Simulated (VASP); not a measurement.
A run of VASP 6.6.1 is set up as follows.

File INCAR:

```
ALGO = Fast ; EDIFF = 1E-6
ENCUT = 520 ; GGA = PE
ISIF = 2 ; ISMEAR = 1
LASPH = True ; LCHARG = False
LREAL = False ; LWAVE = False
NBANDS = 24 ; NELM = 100
PREC = Accurate ; SIGMA = 0.1
```

KPOINTS

```
k-points
0
Gamma
  21 21 9
```

The input POSCAR:

```
Os
1.0
    2.7515502138      0.0000000000      0.0000000000
   -1.3757751069      2.3829123850      0.0000000000
    0.0000000000      0.0000000000      8.7958860245
Os
4
Direct
    0.0000000000      0.0000000000      0.0000000000
    0.3333333333      0.6666666667      0.2500000000
    0.6666666667      0.3333333333      0.5000000000
    0.3333333333      0.6666666667      0.7500000000
```

Potentials or basis: VASP PAW PBE potentials, release 64 (Os).

The run is started by

```bash
$ cat potpaw_PBE.64/Os/POTCAR > POTCAR
$ mpirun -np 1 vasp_std > vasp.out
```

(1) Estimate the band gap on the k mesh.

(2) Predict the pressure.

Answers

(1) none (metal or under the smearing width).

(2) -2.7 GPa.

Cost: the PBE single point behind this (4 atoms in its input) needed 4.7 min (wall time) on one MPI rank of Intel Xeon Platinum 8259CL (Skylake/Cascade Lake). The host was shared, so the time is rough.
